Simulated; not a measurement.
These are results of DFT PBE, scalar-relativistic, plane waves, PAW, and for the lanthanide a 4f-in-core norm-conserving potential, not measurements. Settings: cutoff 690 eV, Γ-centred meshes spaced at most about 0.3 Å⁻¹, and about 0.25 Å⁻¹ or finer for metals (2π included), Gaussian smearing. No spin polarisation.

Each guess is relaxed in cell and atoms at zero pressure, on a coarse mesh first where it starts far from rest and then on a converged one. The steps can't lower the symmetry of the start, but it can rise. Energies are static (0 K, no zero-point motion).

Two unrelaxed guesses for SmHf3As:

A.

```xyz
5
Lattice="3.9543 0.0000 0.0000 0.0000 3.9543 0.0000 0.0000 0.0000 6.9950" Properties=species:S:1:pos:R:3 pbc="T T T"
Sm    1.9771    1.9771    0.0000
Hf    0.0000    0.0000    4.6248
Hf    0.0000    0.0000    2.3702
Hf    1.9771    1.9771    3.4975
As    0.0000    0.0000    0.0000
```

B.

```xyz
5
Lattice="4.5556 0.0000 0.0000 -2.2778 3.9452 0.0000 0.0000 0.0000 6.7320" Properties=species:S:1:pos:R:3 pbc="T T T"
Sm    0.0000    0.0000    3.3660
Hf    2.2778    0.0000    0.0000
Hf   -1.1389    1.9726    0.0000
Hf    1.1389    1.9726    0.0000
As    0.0000    0.0000    0.0000
```

Problem. Which guess leads to the lower structure, and by how much?

Solution. A ends lower, by 0.65 eV/atom. A: P4/mmm at 21.9 Å³/atom → P4/mmm at 25.7 Å³/atom; B: P6/mmm at 24.2 Å³/atom → P6/mmm at 30.8 Å³/atom. Counting Hf or Sm atoms around As (for each partner element, those within 1.25 times its shortest distance or 1.15 times the sum of covalent radii, where it is the nearest in units of that sum or under 1.3), the end of A has As 6 and the end of B has As 8. End of A. Conventional cell: a = 3.946 Å, c = 8.249 Å. Sm is surrounded by 4 As at 2.79 Å, 8 Hf at 3.85 Å and 4 Sm at 3.95 Å; around Hf on a site of symmetry 4mm lie 1 As at 2.65 Å, 1 Hf at 2.95 Å, 4 Hf at 3.16 Å and 4 Sm at 3.85 Å; around As lie 2 Hf at 2.65 Å and 4 Sm at 2.79 Å; 1 more site not described. End of B. Conventional cell: a = 5.627 Å, c = 5.612 Å. Sm has 2 As at 2.81 Å and 12 Hf at 3.97 Å; Hf has 4 Hf at 2.81 Å, 2 As at 2.81 Å and 4 Sm at 3.97 Å; around As lie 2 Sm at 2.81 Å and 6 Hf at 2.81 Å.

Ends held by symmetry can be saddle points. Spin–orbit coupling, which can matter for Hf, is left out.

The lanthanide is trivalent by construction, without f bands, f moments or other valences.
